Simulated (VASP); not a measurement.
Crystal: Sc (an interface model).

```
Sc
1.0
     3.31851    0.00000    0.00000
    -1.65926    2.87392    0.00000
     0.00000    0.00000   31.27253
Sc
12
Direct
  0.00000 0.00000 0.00063
  0.33333 0.66667 0.08406
  0.00000 0.00000 0.16594
  0.33333 0.66667 0.24937
  0.66667 0.33333 0.33396
  0.00000 0.00000 0.41740
  0.66667 0.33333 0.49927
  0.00000 0.00000 0.58270
  0.33333 0.66667 0.66730
  0.66667 0.33333 0.75073
  0.33333 0.66667 0.83260
  0.66667 0.33333 0.91604
```

The cell was built by a generator and needn't be a form met in nature.

Base run:

| Property | Result |
| --- | --- |
| Program | VASP 6.6.1 |
| Functional | PBE |
| Dispersion | D3(BJ) |
| Potentials or basis | VASP PAW PBE potentials, release 64 (Sc_sv) |
| Cutoff | 520 eV |
| k mesh | 16 × 16 × 3 |
| Occupations | methfessel-paxton, width 0.1 eV |
| Spin | no spin polarisation |

Its results: band gap on the k mesh none (metal or under the smearing width); pressure -3.0 GPa; largest force 0.011 eV/Å.

The run is repeated on the same cell with these changes: dispersion from D3(BJ) to none. What comes out?

Band gap on the k mesh none (metal or under the smearing width); pressure -0.5 GPa; largest force 0.009 eV/Å.

Dispersion adds attraction, which lowers the pressure at fixed volume and, as a term added to the energy, leaves the levels alone.

Wall-clock times with 12 atoms in the input: PBE+D3(BJ) single point, 8.4 min; PBE single point, 8.6 min. They ran on 4 MPI ranks of Intel Xeon 6975P-C (Granite Rapids). Launch command: `mpirun -np 4 vasp_std > vasp.out`. This isn't a like-for-like benchmark. The hosts were shared with other jobs.
